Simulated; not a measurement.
## Ni, hcp: geometry optimisation

Level of theory: DFT, RPBE, plane waves (420 eV) with PAW, scalar-relativistic. The PAW files were generated under PBE, with cores re-solved for the functional.

k-point mesh 14×14×8, Fermi-Dirac smearing 0.1 eV, no spin polarisation. Cell and atoms relax.

Starting structure:

```xyz
2
Lattice="2.4918 0.0000 0.0000 -1.2459 2.1579 0.0000 0.0000 0.0000 4.0690" Properties=species:S:1:pos:R:3 pbc="T T T"
Ni    0.0000    1.4386    1.0173
Ni    1.2459    0.7193    3.0518
```

**Question.** The pressure at the start is 4.7 GPa. By how much does the volume change?

**Answer.** From 10.94 to 11.21 Å³ per atom, 2.5 %. The final cell has a = 2.507 Å, c = 4.120 Å (c/a = 1.644).

**Question.** How much energy does the relaxation gain?

**Answer.** 4.1 meV per atom.

Path of the relaxation (the plane waves are chosen anew near the end, which can shift the energy a little):

```csv
step,E − E(final) (meV/atom),V (Å³/atom),P (GPa),max force (eV/Å)
0,4.08,10.940,4.68,0.000
1,1.15,11.071,2.33,0.000
2,0.12,11.206,0.09,0.000
3,0.12,11.213,-0.01,0.000
4,0.00,11.213,-0.04,0.000
5,0.00,11.210,0.00,0.000
6,0.00,11.210,0.00,0.000
```

Spin polarisation is off here; a magnetic state may lie lower.

Cost: the RPBE relaxation behind this (2 atoms in its input) needed 7.7 s (wall time) on 2 threads of Arm Neoverse V2. The host was shared, so the time is rough. The program was a development build.
